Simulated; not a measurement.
# Ni(111) / 1 layer Zn(0001) / Ni(111): resistance against film thickness

Wanted: interface resistance and thickness dependence for Ni(111) / 1 layer Zn(0001) / Ni(111).

Program: an electronic-structure code. Level of theory: plane-wave DFT, PBE, PAW files, collinear spin; ballistic transport by layer matching (Landauer), zero bias. Results are calculated unless marked as measured.

Report form: the programs' logs are mostly left out.

## Step 1: Starting point

The cell holds 9 atoms: 8 Ni and 1 Zn. Its edges and angles: a = 2.492 Å, b = 2.492 Å, c = 19.105 Å, α = 90.0°, β = 90.0°, γ = 120.0°. It derives from Ni and Zn. Regions: lead, 8 atoms (8 Ni); films, 1 atom (1 Zn). The structure is stacked along c, and the current runs across the ab planes.

## Step 2: With 1 layer

The film is laid into the lead at the lead's in-plane lattice, and the cell closes on the lead's own image. The mesh across the current, 34×34, is finer than the density's, because channels open and close sharply across the zone. Energies from -1 to 1 eV in steps of 0.036 eV cover the slope of the Fermi function at 300 K, so the program can form a conductance.

Contents of input.yaml:

```yaml
crystal:
  lattice:
    - [2.4918442969, 0.0, 0.0]
    - [-1.2459221485, 2.1580004634, 0.0]
    - [0.0, 0.0, 19.1052683996]
  atoms:
    - { symbol: Ni, position: [0.0, 0.0, 0.0532466309], spin: 1.0 }
    - { symbol: Ni, position: [0.3333333333, 0.6666666667, 0.1597398926], spin: 1.0 }
    - { symbol: Ni, position: [0.6666666667, 0.3333333333, 0.2662331544], spin: 1.0 }
    - { symbol: Ni, position: [0.0, 0.0, 0.3727264162], spin: 1.0 }
    - { symbol: Zn, position: [0.3333333333, 0.6666666667, 0.5] }
    - { symbol: Ni, position: [0.6666666667, 0.3333333333, 0.6272735838], spin: 1.0 }
    - { symbol: Ni, position: [0.0, 0.0, 0.7337668456], spin: 1.0 }
    - { symbol: Ni, position: [0.3333333333, 0.6666666667, 0.8402601074], spin: 1.0 }
    - { symbol: Ni, position: [0.6666666667, 0.3333333333, 0.9467533691], spin: 1.0 }
magnetization:
  spin_polarized: true
kpoints:
  mp_grid: { grid: [17, 17, 2] }
hamiltonian:
  xc: pbe
scf:
  occupations: { method: fermi_dirac, width: 0.1 }
output:
  transmission: { leads: [[0, 1]], kmesh: [34, 34], e_range: [-1.0, 1.0], de: 0.036 }
  write_potential: true
  write_density: true
  volumetric_format: npy
  elf: true
```

Started as:

```console
> dft run input.yaml --threads 4 --pin off --max-ram 8192MiB --backend cpu --events-out ev --progress --plain --runs-dir out
```

The job ended after 3.1 min (4 threads of Arm Neoverse V2, shared host; peak memory 1.2 GiB; 11 min of CPU time).

Numbers from this step:

* free energy: -50036.8627 eV
* energy at zero smearing: -50036.6392 eV
* Fermi energy: 16.94 eV
* magnetization: 4.773 μB
* absolute magnetization: 5.481 μB
* cell area: 5.377 Å²
* step of the lead's potential: 1 meV
* ballistic conductance of the lead: 1.70e15 S/m²
* estimated errors of the lead's conductance: 0, 1.8, 1 % (band edges, k-mesh, distance from neutral)
* lead conductance per cell: 1.183 G₀
* conductance of the junction: 8.62e14 S/m²
* junction conductance per cell: 0.5981 G₀
* estimated errors of the junction's conductance: 0.5, 1, 1.3, 1, 0.4 % (energy step, band edges, k-mesh, leads' steps, distance from neutral)
* area resistance that the stack adds (contact term taken off, spin by spin): 0.3227 fΩ m²

Per spin. The transmission, zone mean by energy, zero at the Fermi level:

```
energy (eV)   T up  T down
     -1.000  0.728   0.373
     -0.892  0.734   0.458
     -0.820  0.753   0.510
     -0.712  0.722   0.506
     -0.640  0.651   0.564
     -0.532  0.479   0.550
     -0.424  0.445   0.601
     -0.352  0.454   0.626
     -0.244  0.482   0.654
     -0.136  0.487   0.691
     -0.064  0.515   0.692
      0.008  0.530   0.666
      0.044  0.533   0.663
      0.116  0.538   0.587
      0.224  0.551   0.570
      0.332  0.576   0.567
      0.404  0.584   0.490
      0.512  0.594   0.515
      0.620  0.606   0.541
      0.692  0.620   0.551
      0.800  0.632   0.565
      0.872  0.634   0.588
      0.980  0.640   0.597
```

Per spin. The open channels, zone mean by energy, zero at the Fermi level:

```
energy (eV)  lead up  lead down
     -1.000     1.70       1.39
     -0.964     1.68       1.52
     -0.892     1.74       1.61
     -0.856     1.75       1.66
     -0.784     1.90       1.62
     -0.748     1.97       1.61
     -0.676     2.09       1.56
     -0.640     1.98       1.51
     -0.568     1.29       1.48
     -0.532    0.982       1.54
     -0.460    0.541       1.44
     -0.424    0.572       1.42
     -0.352    0.537       1.50
     -0.316    0.568       1.49
     -0.244    0.574       1.48
     -0.208    0.584       1.53
     -0.136    0.625       1.63
     -0.100    0.610       1.66
     -0.028    0.625       1.72
      0.008    0.625       1.77
      0.080    0.636       1.76
      0.116    0.657       1.87
      0.188    0.677       1.49
      0.224    0.677       1.32
      0.296    0.688       1.11
      0.332    0.688      0.963
      0.404    0.703      0.579
      0.440    0.714      0.589
      0.512    0.724      0.641
      0.548    0.729      0.651
      0.620    0.740      0.641
      0.656     0.75      0.662
      0.728    0.740      0.672
      0.764     0.75      0.667
      0.836    0.760      0.683
      0.872    0.760      0.693
      0.944    0.786      0.703
      0.980    0.786      0.703
```

Transmission over k1 and k2. At 0.0080 eV from the Fermi level, spin up.

Ten even steps from '0' (0.00) to '9' (1.00), each cell a mean:
```
3763110000000013675000000000000000
0365566555555666666100000000000000
0046889999999999887610000000000000
0017899999999999999861000000000000
0008999999999999999998300000000000
0008999999999999999999971000000000
0008999999999999999999998400000000
0008999999999988999999999971000000
0028999999999876678999999998510000
1357899999999753125789999999875311
7775899999999863000478999999987577
3345589999999986310257999999998655
0000147999999998755568999999999730
0000000489999999988888999999999800
0000000017999999999999999999999800
0000000000489999999999999999999800
0000000000017999999999999999999800
0000000000000489999999999999998800
0000000000000027889999999999998730
0000000000000003667888888888887551
1000000000000000676421000000123576
7300000000000000585000000000000026
```
Columns: k1 (b1) from -0.5 to 0.471; rows upwards: k2 (b2) from -0.5 to 0.471.

Open channels over k1 and k2. At 0.0080 eV from the Fermi level, spin up.

Ten even steps from '0' (0.00) to '9' (1.00), each cell a mean:
```
6999333000000339999000000000000000
0999999777777999999700000000000000
0099999999999999999940000000000000
0089999999999999999997000000000000
0009999999999999999999400000000000
0009999999999999999999981000000000
0009999999999999999999999500000000
0029999999999999999999999982200000
0099999999999999999999999999950000
2999999999999999779999999999999922
9999999999999999003999999999999999
6669999999999999933999999999999999
0002299999999999999999999999999992
0000005599999999999999999999999950
0000000028999999999999999999999900
0000000000599999999999999999999900
0000000000018999999999999999999900
0000000000000999999999999999999950
0000000000000179999999999999999990
0000000000000009999999999999999995
2000000000000000999977000000777999
9600000000000000999300000000000339
```
Columns: k1 (b1) from -0.5 to 0.471; rows upwards: k2 (b2) from -0.5 to 0.471.

Transmission over k1 and k2. At 0.0080 eV from the Fermi level, spin down.

Values, 12 rows by 16 columns, each cell a mean:
```
0.56 0.74 0.83 0.81 0.76 0.76 0.83 0.74 0.74 0.27 0.10 0.16 0.16 0.15 0.10 0.12
0.62 0.87 0.90 0.90 0.98 0.98 0.94 0.92 0.92 0.75 0.50 0.15 0.03 0.03 0.03 0.17
0.67 0.82 0.94 1.00 0.98 0.96 0.95 0.98 0.99 0.92 0.85 0.63 0.26 0.04 0.02 0.20
0.67 0.78 1.00 0.98 0.94 0.89 0.82 0.86 0.93 0.96 0.98 0.86 0.72 0.38 0.08 0.19
0.57 0.87 0.95 0.97 0.89 0.79 0.65 0.55 0.68 0.81 0.91 0.98 0.91 0.82 0.37 0.09
0.68 0.86 0.92 0.99 0.95 0.83 0.58 0.21 0.19 0.55 0.82 0.95 0.99 0.94 0.80 0.67
0.47 0.53 0.87 0.91 0.99 0.92 0.76 0.50 0.26 0.42 0.69 0.87 0.97 0.99 0.88 0.70
0.33 0.08 0.53 0.81 0.93 0.97 0.91 0.84 0.73 0.68 0.78 0.87 0.94 0.99 0.90 0.80
0.43 0.06 0.09 0.41 0.72 0.87 0.98 0.97 0.94 0.88 0.89 0.95 0.98 0.99 0.87 0.78
0.42 0.05 0.03 0.05 0.28 0.65 0.85 0.92 0.99 0.98 0.97 0.98 1.00 0.99 0.84 0.81
0.27 0.05 0.03 0.02 0.04 0.15 0.41 0.76 0.91 0.87 0.91 0.87 0.87 0.88 0.92 0.71
0.57 0.18 0.31 0.35 0.35 0.32 0.14 0.62 0.73 0.58 0.70 0.71 0.71 0.73 0.54 0.66
```
Columns: k1 (b1) from -0.5 to 0.471; rows upwards: k2 (b2) from -0.5 to 0.471.

Spin density in the ca plane at fractional y = 0.667, with atoms of Ni and Zn within 0.2 Å of it.

Ten even steps from '0' (0.0 e/Å³) to '9' (1.9 e/Å³), each cell a mean:
```
00000000000000000000000000000000000000000000
00000000000000000000000000000000000000000000
00000000000000000000000000000000000000000000
00000002200000000000000000000000000000000012
00000017710000000000000000000000000000000039
00000017710000000000000000000000000000000039
00000002200000000000000000000000000000000012
00000000000000000000000000000000000000000000
```
Columns run along c (16.0 Å, from fractional 0.02 to 0.86 of the cell), rows up along a (2.5 Å). Atoms in or near the plane, at fractional coordinates: Ni at (0.16, 0.33), Zn at (0.50, 0.33), Ni at (0.84, 0.33).

Electrostatic potential energy in the ca plane at fractional y = 0.667, with atoms of Ni and Zn within 0.2 Å of it. With pseudopotentials it is smooth inside the atoms' cores, unlike the true potential.

Ten even steps from '0' (-40 eV) to '9' (19 eV), each cell a mean:
```
86568999999975689855799998999986579975589999
86569999999975689865799998899986568985589999
98789986689987799977899976689997789987789976
99999851148998999999999843369999999999999720
99999820027999999999999731248999999999999500
99999820027999999999999731248999999999999500
99999851148999999999999843369999999999999720
98789986579987899977899975689998789987789975
```
Columns run along c (16.0 Å, from fractional 0.02 to 0.86 of the cell; values clipped at the 3rd and 97th percentile), rows up along a (2.5 Å). Atoms in or near the plane, at fractional coordinates: Ni at (0.16, 0.33), Zn at (0.50, 0.33), Ni at (0.84, 0.33).

Valence density in the ca plane at fractional y = 0.667, with atoms of Ni and Zn within 0.2 Å of it. It is the smooth field of the valence electrons, not physical close to the nuclei.

Values in e/Å³, 5 rows by 16 columns, each cell a mean:
```
 1  1  0  0  1  1  1  1  0  0  0  1  1  1  1  0
 1  0  1  1  1  1  1  0  0  1  0  1  0  1  0  1
 0  0 10  7  0  0  0  0  1 10  0  0  0  0  0 13
 0  0 14  9  0  0  0  0  1 14  0  0  0  0  0 18
 0  0  2  1  0  0  0  0  0  1  0  0  0  0  0  2
```
Columns run along c (16.0 Å, from fractional 0.02 to 0.86 of the cell), rows up along a (2.5 Å). Atoms in or near the plane, at fractional coordinates: Ni at (0.16, 0.33), Zn at (0.50, 0.33), Ni at (0.84, 0.33).

The lead's potential steps by 1 meV from period to period, small in itself. The program estimates the junction's conductance to 1.3 % from the k-mesh, 0.4 % from the leads' distance from neutral and 1 % from their steps.

By hand: 1/G − 1/G_lead = 1/0.8617 − 1/1.704 = 0.574 fΩ m² with G in 10¹⁵ S/m²; the program, which takes the two spins apart, gives 0.323.

## Step 3: With 3 layers, k-mesh 17×17×1, film layers 3

The stack now holds 3 film layers; the k-mesh follows the cell, and the energies span -0.27 to 0.27 eV.

System of this step: Ni(111) / 3 layers Zn(0001) / Ni(111). The cell holds 11 atoms: 8 Ni and 3 Zn. Its edges and angles: a = 2.492 Å, b = 2.492 Å, c = 24.762 Å, α = 90.0°, β = 90.0°, γ = 120.0°. It derives from Ni and Zn. Regions: lead, 8 atoms (8 Ni); films, 3 atoms (3 Zn). The structure is stacked along c, and the current runs across the ab planes.

Contents of input.yaml:

```yaml
crystal:
  lattice:
    - [2.4918442969, 0.0, 0.0]
    - [-1.2459221485, 2.1580004634, 0.0]
    - [0.0, 0.0, 24.7624876207]
  atoms:
    - { symbol: Ni, position: [0.0, 0.0, 0.0410819458], spin: 1.0 }
    - { symbol: Ni, position: [0.3333333333, 0.6666666667, 0.1232458374], spin: 1.0 }
    - { symbol: Ni, position: [0.6666666667, 0.3333333333, 0.205409729], spin: 1.0 }
    - { symbol: Ni, position: [0.0, 0.0, 0.2875736206], spin: 1.0 }
    - { symbol: Zn, position: [0.3333333333, 0.6666666667, 0.3857703776] }
    - { symbol: Zn, position: [0.6666666667, 0.3333333333, 0.5] }
    - { symbol: Zn, position: [0.3333333333, 0.6666666667, 0.6142296224] }
    - { symbol: Ni, position: [0.6666666667, 0.3333333333, 0.7124263794], spin: 1.0 }
    - { symbol: Ni, position: [0.0, 0.0, 0.794590271], spin: 1.0 }
    - { symbol: Ni, position: [0.3333333333, 0.6666666667, 0.8767541626], spin: 1.0 }
    - { symbol: Ni, position: [0.6666666667, 0.3333333333, 0.9589180542], spin: 1.0 }
magnetization:
  spin_polarized: true
kpoints:
  mp_grid: { grid: [17, 17, 1] }
hamiltonian:
  xc: pbe
scf:
  occupations: { method: fermi_dirac, width: 0.1 }
output:
  transmission:
    leads: [[0, 1]]
    kmesh: [34, 34]
    e_range: [-0.27, 0.27]
    de: 0.036
  write_potential: true
  write_density: true
  volumetric_format: npy
```

It took 2.3 min on 4 threads; peak memory 1.1 GiB; 8.5 min of CPU time.

This step gave:

- free energy: -56674.7389 eV
- energy at zero smearing: -56674.5095 eV
- Fermi energy: 15.53 eV
- magnetization: 4.810 μB
- absolute magnetization: 5.543 μB
- step of the lead's potential: 3.7 meV
- conductance of the junction: 5.87e14 S/m²
- junction conductance per cell: 0.4077 G₀
- estimated errors of the junction's conductance: 0.5, 1, 2, 191.4, 0.2 % (energy step, band edges, k-mesh, leads' steps, distance from neutral)
- area resistance that the stack adds (contact term taken off, spin by spin): 1.020 fΩ m²

Per spin. The transmission, zone mean by energy, zero at the Fermi level:

```
energy (eV)   T up  T down
     -0.270  0.296   0.361
     -0.234  0.300   0.385
     -0.198  0.304   0.440
     -0.162  0.307   0.448
     -0.126  0.309   0.438
     -0.090  0.315   0.476
     -0.054  0.321   0.489
     -0.018  0.326   0.480
      0.018  0.330   0.493
      0.054  0.333   0.482
      0.090  0.336   0.488
      0.126  0.339   0.479
      0.162  0.341   0.455
      0.198  0.343   0.426
      0.234  0.346   0.380
      0.270  0.349   0.353
```

The conductance of the junction is 5.9e14 S/m², 32 % under the 8.6e14 S/m² of the last finished run. The estimate from the leads' steps, 191 %, is larger still.

## Step 4: With 5 layers, k-mesh 17×17×1, film layers 5

The stack now holds 5 film layers; the k-mesh follows the cell, and the energies span -0.27 to 0.27 eV.

System of this step: Ni(111) / 5 layers Zn(0001) / Ni(111). The cell holds 13 atoms: 8 Ni and 5 Zn. Its edges and angles: a = 2.492 Å, b = 2.492 Å, c = 30.420 Å, α = 90.0°, β = 90.0°, γ = 120.0°. It derives from Ni and Zn. Regions: lead, 8 atoms (8 Ni); films, 5 atoms (5 Zn). The structure is stacked along c, and the current runs across the ab planes.

input.yaml, the sections that differ from step 3:

```yaml
crystal:
  lattice:
    - [2.4918442969, 0.0, 0.0]
    - [-1.2459221485, 2.1580004634, 0.0]
    - [0.0, 0.0, 30.4197068418]
  atoms:
    - { symbol: Ni, position: [0.0, 0.0, 0.0334418467], spin: 1.0 }
    - { symbol: Ni, position: [0.3333333333, 0.6666666667, 0.1003255402], spin: 1.0 }
    - { symbol: Ni, position: [0.6666666667, 0.3333333333, 0.1672092337], spin: 1.0 }
    - { symbol: Ni, position: [0.0, 0.0, 0.2340929272], spin: 1.0 }
    - { symbol: Zn, position: [0.3333333333, 0.6666666667, 0.3140278192] }
    - { symbol: Zn, position: [0.6666666667, 0.3333333333, 0.4070139096] }
    - { symbol: Zn, position: [0.3333333333, 0.6666666667, 0.5] }
    - { symbol: Zn, position: [0.6666666667, 0.3333333333, 0.5929860904] }
    - { symbol: Zn, position: [0.3333333333, 0.6666666667, 0.6859721808] }
    - { symbol: Ni, position: [0.6666666667, 0.3333333333, 0.7659070728], spin: 1.0 }
    - { symbol: Ni, position: [0.0, 0.0, 0.8327907663], spin: 1.0 }
    - { symbol: Ni, position: [0.3333333333, 0.6666666667, 0.8996744598], spin: 1.0 }
    - { symbol: Ni, position: [0.6666666667, 0.3333333333, 0.9665581533], spin: 1.0 }
# magnetization, kpoints, hamiltonian, scf, output: as in step 3
```

The job ended after 3 min (4 threads; peak memory 1.5 GiB; 11 min of CPU time).

Numbers from this step:

```yaml
free_energy: -63312.6687 eV
energy_at_zero_smearing: -63312.4292 eV
fermi_energy: 14.65 eV
magnetization: 4.811 μB
absolute_magnetization: 5.550 μB
step_of_the_lead_s_potential: 3.6 meV
conductance_of_the_junction: 4.76e14 S/m²
junction_conductance_per_cell: 0.3300 G₀
estimated_errors_of_the_junction_s_conductance: 0.3, 1, 1.5, 155.4, 0.9 % (energy step, band edges, k-mesh, leads' steps, distance from neutral)
area_resistance_that_the_stack_adds_contact_term_taken_off_spin_by_spin: 1.347 fΩ m²
```

Per spin. The transmission, zone mean by energy, zero at the Fermi level:

```
energy (eV)   T up  T down
     -0.270  0.271   0.292
     -0.234  0.275   0.316
     -0.198  0.279   0.368
     -0.162  0.283   0.333
     -0.126  0.287   0.328
     -0.090  0.291   0.338
     -0.054  0.295   0.344
     -0.018  0.299   0.348
      0.018  0.304   0.368
      0.054  0.308   0.368
      0.090  0.312   0.367
      0.126  0.316   0.391
      0.162  0.321   0.382
      0.198  0.325   0.372
      0.234  0.330   0.346
      0.270  0.334   0.352
```

The conductance of the junction is 4.8e14 S/m², 19 % under the 5.9e14 S/m² of the last finished run. The estimate from the leads' steps, 155 %, is larger still.

## Step 5: With 7 layers, k-mesh 17×17×1, film layers 7

The stack now holds 7 film layers; the k-mesh follows the cell, and the energies span -0.27 to 0.27 eV.

System of this step: Ni(111) / 7 layers Zn(0001) / Ni(111). The cell holds 15 atoms: 8 Ni and 7 Zn. Its edges and angles: a = 2.492 Å, b = 2.492 Å, c = 36.077 Å, α = 90.0°, β = 90.0°, γ = 120.0°. It derives from Ni and Zn. Regions: lead, 8 atoms (8 Ni); films, 7 atoms (7 Zn). The structure is stacked along c, and the current runs across the ab planes.

input.yaml, the sections that differ from step 4:

```yaml
crystal:
  lattice:
    - [2.4918442969, 0.0, 0.0]
    - [-1.2459221485, 2.1580004634, 0.0]
    - [0.0, 0.0, 36.076926063]
  atoms:
    - { symbol: Ni, position: [0.0, 0.0, 0.0281978341], spin: 1.0 }
    - { symbol: Ni, position: [0.3333333333, 0.6666666667, 0.0845935022], spin: 1.0 }
    - { symbol: Ni, position: [0.6666666667, 0.3333333333, 0.1409891703], spin: 1.0 }
    - { symbol: Ni, position: [0.0, 0.0, 0.1973848384], spin: 1.0 }
    - { symbol: Zn, position: [0.3333333333, 0.6666666667, 0.2647851478] }
    - { symbol: Zn, position: [0.6666666667, 0.3333333333, 0.3431900985] }
    - { symbol: Zn, position: [0.3333333333, 0.6666666667, 0.4215950493] }
    - { symbol: Zn, position: [0.6666666667, 0.3333333333, 0.5] }
    - { symbol: Zn, position: [0.3333333333, 0.6666666667, 0.5784049507] }
    - { symbol: Zn, position: [0.6666666667, 0.3333333333, 0.6568099015] }
    - { symbol: Zn, position: [0.3333333333, 0.6666666667, 0.7352148522] }
    - { symbol: Ni, position: [0.6666666667, 0.3333333333, 0.8026151616], spin: 1.0 }
    - { symbol: Ni, position: [0.0, 0.0, 0.8590108297], spin: 1.0 }
    - { symbol: Ni, position: [0.3333333333, 0.6666666667, 0.9154064978], spin: 1.0 }
    - { symbol: Ni, position: [0.6666666667, 0.3333333333, 0.9718021659], spin: 1.0 }
# magnetization, kpoints, hamiltonian, scf, output: as in step 4
```

Run time: 3.7 min. Hardware: 4 threads; peak memory 1.8 GiB; 14 min of CPU time.

Numbers from this step:

| Item | Value |
| --- | --- |
| free energy | -69950.6128 eV |
| energy at zero smearing | -69950.3672 eV |
| Fermi energy | 14.04 eV |
| magnetization | 4.800 μB |
| absolute magnetization | 5.538 μB |
| step of the lead's potential | 3.7 meV |
| ballistic conductance of the lead | 1.71e15 S/m² |
| estimated errors of the lead's conductance | 0, 1.8, 0.9 % (band edges, k-mesh, distance from neutral) |
| conductance of the junction | 4.31e14 S/m² |
| junction conductance per cell | 0.2989 G₀ |
| estimated errors of the junction's conductance | 0.2, 0.2, 3.1, 1.9, 0.9 % (energy step, band edges, k-mesh, leads' steps, distance from neutral) |
| area resistance that the stack adds (contact term taken off, spin by spin) | 1.567 fΩ m² |

(Part 1 of 2 ends here.)

[Logs are printed without paths, hosts, clocks, repeated set-up lines and the standing remarks that a program may print on its own settings, such as how far it seeks lower states.]

[Hosts, paths, dates, database ids (printed as entryN), source tags and the programs' standing remarks are cut or masked in the printed files.]
